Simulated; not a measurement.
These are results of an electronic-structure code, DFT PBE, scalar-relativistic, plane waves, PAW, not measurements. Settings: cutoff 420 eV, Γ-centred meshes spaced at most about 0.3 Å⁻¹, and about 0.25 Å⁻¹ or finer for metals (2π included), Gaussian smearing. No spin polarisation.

Temperature and zero-point effects are left out.

Two relaxed structures of Al2Cl2F:

1.

```cif
data_structure
_symmetry_space_group_name_H-M 'R-3m:H'
_symmetry_Int_Tables_number 166
_cell_length_a 4.3942
_cell_length_b 4.3942
_cell_length_c 17.4263
_cell_angle_alpha 90.000
_cell_angle_beta 90.000
_cell_angle_gamma 120.000
_cell_volume 291.41
loop_
_atom_site_label
_atom_site_type_symbol
_atom_site_symmetry_multiplicity
_atom_site_Wyckoff_symbol
_atom_site_fract_x
_atom_site_fract_y
_atom_site_fract_z
_atom_site_occupancy
Al1 Al 6 c 0.00000 0.00000 0.89296 1
Cl1 Cl 6 c 0.66667 0.33333 0.73785 1
F1 F 3 a 0.00000 0.00000 0.00000 1
```

2.

```cif
data_structure
_symmetry_space_group_name_H-M 'P4/mmm'
_symmetry_Int_Tables_number 123
_cell_length_a 5.1365
_cell_length_b 5.1365
_cell_length_c 6.2457
_cell_angle_alpha 90.000
_cell_angle_beta 90.000
_cell_angle_gamma 90.000
_cell_volume 164.79
loop_
_atom_site_label
_atom_site_type_symbol
_atom_site_symmetry_multiplicity
_atom_site_Wyckoff_symbol
_atom_site_fract_x
_atom_site_fract_y
_atom_site_fract_z
_atom_site_occupancy
Al1 Al 2 h 0.50000 0.50000 0.69837 1
Cl1 Cl 2 e 0.00000 0.50000 0.50000 1
F1 F 1 c 0.50000 0.50000 0.00000 1
```

Task: Which would you expect to be lower, and how large is the difference?

Result: Cell 1 is lower, by 141 meV/atom. Cell 1 has space group R-3m (No. 166), 19.4 Å³/atom and no gap on its mesh; cell 2 has space group P4/mmm (No. 123), 33.0 Å³/atom and no gap. Counting Cl or F atoms around Al (for each partner element, those within 1.25 times its shortest distance or 1.15 times the sum of covalent radii, where it is the nearest in units of that sum or under 1.3; a plus sign parts groups by distance over the sum of covalent radii), cell 1 has Al 4 and cell 2 has Al 1+4. In cell 1, around Al lie 1 F at 1.87 Å and 3 Cl at 2.61 Å; Cl is surrounded by 3 Al at 2.61 Å and 3 F at 2.82 Å; F has 2 Al at 1.87 Å and 6 Cl at 2.82 Å. In cell 2, around Al lie 1 F at 1.88 Å, 1 Al at 2.48 Å and 4 Cl at 2.85 Å; Cl has 4 Al at 2.85 Å; around F lie 2 Al at 1.88 Å. Both come from invented guesses.

Weakly bound directions are ill-defined at this level, which has no dispersion term (R-3m, P4/mmm), and this can change margins and order among such cells. In R-3m, P4/mmm an odd number of electrons in the primitive cell allows no gap without spin; a larger cell or a magnetic state could open one. A magnetic state wasn't ruled out in cells without spin, among them R-3m, P4/mmm. Cells relaxed within their symmetry can be saddle points.
